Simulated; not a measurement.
The calculation used an electronic-structure code, DFT PBE, scalar-relativistic, plane waves, PAW, and for the lanthanide a 4f-in-core norm-conserving potential. All cells share a 770 eV cutoff and Γ-centred k meshes spaced at most about 0.3 Å⁻¹ (about 0.25 or finer for metals, 2π included). No spin polarisation.

Temperature and zero-point effects are left out.

**Question.** Which of these relaxed structures of Ba4Er is the lowest in energy?
A.

```
CELL_PARAMETERS angstrom
8.67997 0.00000 0.00000
0.00000 8.67997 0.00000
0.00000 0.00000 4.07418
ATOMIC_POSITIONS crystal
Ba 0.75902 0.75902 0.00000
Ba 0.24098 0.24098 0.00000
Ba 0.24098 0.75902 0.00000
Ba 0.75902 0.24098 0.00000
Er 0.50000 0.50000 0.50000
```

B.

```
CELL_PARAMETERS angstrom
6.75167 0.00000 0.00000
0.00000 6.75167 0.00000
0.00000 0.00000 6.75167
ATOMIC_POSITIONS crystal
Ba 0.00000 0.50000 0.50000
Ba 0.50000 0.00000 0.50000
Ba 0.50000 0.50000 0.00000
Ba 0.00000 0.00000 0.00000
Er 0.50000 0.50000 0.50000
```

C.

```
CELL_PARAMETERS angstrom
-5.47528 5.47528 2.25098
5.47528 -5.47528 2.25098
5.47528 5.47528 -2.25098
ATOMIC_POSITIONS crystal
Ba 0.27571 0.91584 0.19155
Ba 0.72429 0.08416 0.80845
Ba 0.91584 0.72429 0.64013
Ba 0.08416 0.27571 0.35987
Er 0.50000 0.50000 0.00000
```

D.

```
CELL_PARAMETERS angstrom
4.05987 2.34397 4.98251
-4.05987 2.34397 4.98251
0.00000 -4.68794 4.98251
ATOMIC_POSITIONS crystal
Ba 0.52293 0.01577 0.52293
Ba 0.52293 0.52293 0.01577
Ba 0.01577 0.52293 0.52293
Ba 0.13689 0.13689 0.13689
Er 0.89680 0.89680 0.89680
```

**Answer.** C. The next of these, D, lies 188 meV/atom higher. Forms: C I4/m; D R3m; A P4/mmm; B Pm-3m. Counting all near atoms (those within 1.25 times the shortest distance at each site; a plus sign parts nearer from farther groups; a slash parts the counts of unlike sites): C has Ba 2+10, Er 8+2; D has Ba 1+9/10, Er 4+6; A has Ba 8, Er 10; B has Ba 2/12+8, Er 6. Origin: A, B and D, invented; C, invented, then shaken at random and relaxed again. Even the lowest of the cells shown lies +0.16 eV/atom against the elements.

Cells relaxed within their symmetry can be saddle points. Some types were kept out of the candidates beforehand, so the set may lack a known form.

The lanthanide is trivalent by construction, without f bands, f moments or other valences. The reference runs of the other elements, and any phases without the lanthanide, used 420 eV, which shifts energies against them by under 10 meV/atom. The lanthanide's reference is the lowest of its hcp, dhcp and fcc cells.
